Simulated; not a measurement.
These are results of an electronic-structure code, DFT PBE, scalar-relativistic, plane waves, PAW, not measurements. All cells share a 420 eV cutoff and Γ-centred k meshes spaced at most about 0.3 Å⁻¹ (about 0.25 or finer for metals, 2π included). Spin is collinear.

Temperature and zero-point effects are left out.

Two relaxed structures of NiPt4:

A. (parallel moments up to 0.9 μB)

```yaml
crystal:
  lattice:
    - [2.74696, 0.00000, 0.00000]
    - [-1.37348, 2.37894, 0.00000]
    - [0.00000, 0.00000, 22.87728]
  atoms:
    - { symbol: Ni, position: [0.33333, 0.66667, 0.25000] }
    - { symbol: Ni, position: [0.66667, 0.33333, 0.75000] }
    - { symbol: Pt, position: [0.33333, 0.66667, 0.05261] }
    - { symbol: Pt, position: [0.33333, 0.66667, 0.44739] }
    - { symbol: Pt, position: [0.66667, 0.33333, 0.94739] }
    - { symbol: Pt, position: [0.66667, 0.33333, 0.55261] }
    - { symbol: Pt, position: [0.33333, 0.66667, 0.84165] }
    - { symbol: Pt, position: [0.33333, 0.66667, 0.65835] }
    - { symbol: Pt, position: [0.66667, 0.33333, 0.15835] }
    - { symbol: Pt, position: [0.66667, 0.33333, 0.34165] }
```

B. (parallel moments up to 0.7 μB)

```yaml
crystal:
  lattice:
    - [-3.07954, 3.07954, 1.95375]
    - [3.07954, -3.07954, 1.95375]
    - [3.07954, 3.07954, -1.95375]
  atoms:
    - { symbol: Ni, position: [0.50000, 0.50000, 0.00000] }
    - { symbol: Pt, position: [0.89561, 0.70208, 0.59769] }
    - { symbol: Pt, position: [0.10439, 0.29792, 0.40231] }
    - { symbol: Pt, position: [0.29792, 0.89561, 0.19354] }
    - { symbol: Pt, position: [0.70208, 0.10439, 0.80646] }
```

**Question.** Which is lower in energy, and by how much?

**Answer.** B is lower, by 61 meV/atom. A has Ni and Pt ordered on hcp sites, space group P6_3/mmc (No. 194), 14.9 Å³/atom and no gap on its mesh; B has Ni and Pt ordered on fcc sites, space group I4/m (No. 87), 14.8 Å³/atom and no gap. In A, Ni has 6 Pt at 2.63 Å and 6 Ni at 2.75 Å; Pt on its first site is surrounded by 12 Pt at 2.75–2.89 Å; around Pt on its second site lie 3 Ni at 2.63 Å and 9 Pt at 2.75–2.89 Å. In B, Ni has 12 Pt at 2.74–2.76 Å; around Pt lie 9 Pt at 2.72–2.80 Å and 3 Ni at 2.74–2.76 Å. Both come from invented guesses.

Spin–orbit coupling, which can matter for Pt, is left out. Another magnetic order may lie lower. Cells relaxed within their symmetry can be saddle points.
